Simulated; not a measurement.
Theory: DFT PBE, scalar-relativistic, plane waves, PAW. All cells share a 420 eV cutoff and Γ-centred k meshes spaced about 0.3 Å⁻¹ or finer (0.25 for metals, 2π included). No spin polarisation in the final relaxations.

All energies are static (0 K, no zero-point motion). All come from trial cells, and lower structures may exist.

Question: Which of these relaxed structures of Ca3Yb is the lowest in energy?
A.

```
CELL_PARAMETERS angstrom
0.00000 4.32228 4.32228
4.32228 0.00000 4.32228
4.32228 4.32228 0.00000
ATOMIC_POSITIONS crystal
Ca 0.00000 0.00000 0.00000
Ca 0.25000 0.25000 0.25000
Ca 0.75000 0.75000 0.75000
Yb 0.50000 0.50000 0.50000
```

B.

```
CELL_PARAMETERS angstrom
3.85202 0.00000 0.00000
-1.92601 3.33595 0.00000
0.00000 0.00000 12.73496
ATOMIC_POSITIONS crystal
Ca 0.00000 0.00000 0.00000
Ca 0.66667 0.33333 0.74686
Ca 0.66667 0.33333 0.25314
Yb 0.00000 0.00000 0.50000
```

Answer: B. It has Ca and Yb ordered on hcp sites, space group P-6m2 (No. 187); the next, A, with the BiF3 (D0_3) type, space group Fm-3m (No. 225), lies 20 meV/atom higher. Counting all near atoms (those within 1.25 times the shortest distance at each site; a plus sign parts nearer from farther groups), the lowest has Ca 12, Yb 12 and the next has Ca 8+6, Yb 8+6.

A magnetic state wasn't ruled out in cells without spin, among them Fm-3m. The 4f shell of Yb is treated without a Hubbard U. With atoms moved at random, P-6m2 came back. Without a clear test, and held by symmetry: Fm-3m. Some candidate types were left out of the draw beforehand, so a known form may be missing.

Timing: 4 of the runs behind this (PBE cell relaxation; inputs of 4 atoms) needed 14 s to 1.8 min of wall time each, on one thread of Arm Neoverse V2. Launch command: `dft run input.yaml --threads 1 --pin off --max-ram 2560MiB --backend cpu --events-out ev --progress --plain --runs-dir out`. The hosts were shared with other jobs. The program was a development build.
